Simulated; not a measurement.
# CaC2-type LuC2

Computed with an electronic-structure code (plane waves, PAW, 420 eV cutoff): PBE, scalar-relativistic, no spin polarisation, Γ-centred 14×14×14 mesh, 0.05 eV Gaussian smearing; PAW files: the program's generated set soft_2.

```
Lu C
1.0
    -1.78501    1.78501    3.02254
     1.78501   -1.78501    3.02254
     1.78501    1.78501   -3.02254
Lu C
1 2
Direct
  0.00000 0.00000 0.00000
  0.39196 0.39196 0.00000
  0.60804 0.60804 0.00000
```

The cell was built from a prototype; the rare earths' dicarbides are known in this structure.

The cell above was scaled in volume, and shape and atoms were relaxed at each volume within its symmetry. Energies are counted from the cell above.

The cell is relaxed to zero pressure at this level.

```tsv
V (Å³/atom)	ΔE (meV/atom)	P (GPa)
12.13	?	?
12.33	8.0	5.2
12.58	1.9	2.5
12.84	0.0	0.0
13.10	1.8	-2.2
13.35	7.0	-4.2
13.74	20.2	-6.8
14.12	39.1	-8.9
```

Task: Fill in the withheld row.

Result: ΔE (meV/atom): 15.5, P (GPa): 7.4.

Task: What do the points give for the equilibrium volume, the bulk modulus and its pressure derivative (third-order Birch–Murnaghan)?

Result: V0 = 12.84 Å³/atom, B0 = 116 GPa, B0′ = 4.6.

B0·V0 = 116.2 GPa × 12.84 Å³ = 9.31 eV/atom sets the scale: near the minimum ΔE ≈ ½ B0 V0 x², with x = V/V0 − 1, and a pressure of 1.2 GPa squeezes the volume by about 1 %. At the ends of the curve: x = −5.5 % predicts 14.0 meV/atom and the run gives 15.5; x = +10.0 % predicts 46.7 meV/atom and the run gives 39.1. The lopsidedness is anharmonic: atoms resist being pushed together more than being pulled apart.

Spin–orbit coupling, which matters for such heavy elements, is left out. The cell is a metal with an odd number of electrons, and spin polarisation wasn't tried.

Wall times with 3 atoms in the input, where recorded: PBE fixed-volume relaxation (7 runs), 26 to 34 s each; PBE single point, 37 s. They ran on 2 threads of Arm Neoverse V2. Launch command: `dft run input.yaml --threads 2 --pin off --max-ram 2662MiB --backend cpu --events-out ev --progress --plain --runs-dir out`. This isn't a like-for-like benchmark. The hosts were shared with other jobs. The program was a development build.
